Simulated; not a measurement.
input.yaml

```yaml
crystal:
  lattice:
    - [-1.8706355996, 1.8706355996, 1.8706355996]
    - [1.8706355996, -1.8706355996, 1.8706355996]
    - [1.8706355996, 1.8706355996, -1.8706355996]
  atoms:
    - { symbol: Sb, position: [0.0, 0.0, 0.0] }
hamiltonian:
  xc: pbe
  pseudopotentials:
    kind: paw
    paw:
      Sb: "pseudopotentials/Sb.paw"
basis:
  ecutwfc: 420
  fft_grid_basis: typed
kpoints:
  mp_grid: { grid: [13, 13, 13], shift: [0, 0, 0] }
magnetization:
  spin_polarized: false
scf:
  occupations: { method: fermi_dirac, width: 0.1 }
  lower_state_search: "off"
output:
  stress: true
```

Terminal output

```
Engine: dft, x86_64-unknown-linux-gnu
Pseudopotentials: kind: paw
Pseudopotential: Sb, paw, valence charge 15, recommended cutoff 420 eV (normal) 
Functional definition: PBE
  parameter kappa = 0.804
  parameter beta = 0.06672455060314922
  exchange = pbe_x(kappa = kappa, mu = beta*pi^2/3)
  correlation = pbe_c(beta = beta)
Crystal: 1 atoms, lattice volume = 26.183 Å³
Basis set: ecut = 420 eV, 531 PW (Γ)
Bands: 12, of which v1, the nominal top of the filled ones, is band 8 counted from 1 (7 counted from 0)
Symmetry: 48 space group operations
Space group: Im-3m (ITA 229), of the structure as read, at distance tolerance 3.0e-5 Å
k-points: 84 of 2197
Non-local potential: Sb, projectors of the file, l = 0: 2, l = 1: 2, l = 2: 2, l = 3: 2
PAW form: soft (Blöchl's): semilocal exchange-correlation on the pseudo side does not see the compensation charge
PAW one-centre angular grid: Sb, 590 points (default); XC on 64 Gauss nodes
Initial density: superposition of atomic densities (neutral atoms: chi_scale 0, normalization atom), corrected by the library's trained network
Initial wavefunctions: pseudopotential atomic-orbital guess
Functional: x = pbe(κ = 0.804, μ = 0.2195149727645171), c = pbe(β = 0.06672455060314922)
SCF iter   1: F=—  HF=-6484.258013 eV  |F-HF|=—  |Δ(HF+E_count)|=         —  Δρ=8.63e-4  dr2=7.09e-5  ethr=1.77e-3  ⟨swp⟩=5.1  Hψ=5874  notcnv=0
SCF iter   2: F=—  HF=-6484.257522 eV  |F-HF|=—  |Δ(HF+E_count)|=   4.91e-4  Δρ=5.39e-4  dr2=4.60e-5  ethr=4.73e-7  ⟨swp⟩=2.6  Hψ=2389  notcnv=0
SCF iter   3: F=—  HF=-6484.257548 eV  |F-HF|=—  |Δ(HF+E_count)|=   2.54e-5  Δρ=3.51e-4  dr2=2.08e-5  ethr=3.07e-7  ⟨swp⟩=1.5  Hψ=1143  notcnv=0
SCF iter   4: F=—  HF=-6484.257569 eV  |F-HF|=—  |Δ(HF+E_count)|=   2.12e-5  Δρ=6.85e-5  dr2=5.15e-7  ethr=1.39e-7  ⟨swp⟩=2.4  Hψ=1550  notcnv=0
iter 5 did not close the SCF: its close was put off for the readings that it lacked (scf_convergence_deferred on its scf_iter line)
SCF iter   5: F=-6484.257569 eV  HF=-6484.257569 eV  |F-HF|=4.77e-9  |Δ(HF+E_count)|=   4.04e-7  Δρ=7.24e-6  dr2=8.81e-9  ethr=3.43e-9  ⟨swp⟩=2.0  Hψ=1627  notcnv=0
SCF iter   6: F=-6484.257569 eV  HF=-6484.257569 eV  |F-HF|=1.83e-9  |Δ(HF+E_count)|=   6.54e-9  Δρ=2.90e-6  dr2=1.94e-9  ethr=5.88e-11  ⟨swp⟩=1.8  Hψ=3086  notcnv=0
SCF 1 converged in 6 iterations: F = -6484.257569 eV  dr2 = 1.94e-9
SCF converged after 6 iterations
Free energy (F): -6484.257569 eV
Harris-Foulkes:  -6484.257569 eV  (|F-HF|=1.83e-9)
Internal energy: -6484.234686 eV  (E = F + TS)
E sigma→0 (E₀):  -6484.246127 eV
Entropy (-TS):   -0.022883 eV (-22.883 meV/atom)
Fermi energy:    12.016377 eV
--- Per-component energies (eV) ---
  E_band       = -138.025516
  E_kinetic    = 207.015469
  E_local      = -1410.574210  (includes V_loc(G=0)·N_el)
  E_nonlocal   = 361.676962
  E_hartree    = 646.832618
  E_xc         = -138.747578
  E_vxc        = -96.647794  (∫ρ·V_xc dr)
  E_paw        = -4574.659894  (= ΣΔE_a)
  E_vpaw       = -493.163186  (= ΣTr[D̂ρ^β])
  E_aug_tail   = -0.000002  (compensation charges beyond the density's cutoff)
  E_ewald      = -1575.778052
  E_smearing   = -0.022883  (= −TS)
  E_closure    = 0.000000  (closes the sum)
  Σ components = -6484.257569   (vs F -6484.257569, Δ=0.00e0)
--- Stress (GPa, compression-positive) ---
        2.461801      -0.000000       0.000000
        0.000000       2.461801      -0.000000
       -0.000000       0.000000       2.461801
  P = ⅓ Tr σ = 2.4618 GPa (24.618 kbar)
```

The PBE equation of state behind this needed 2.3 s (wall time) on one thread (processor not recorded). The program was a development build.
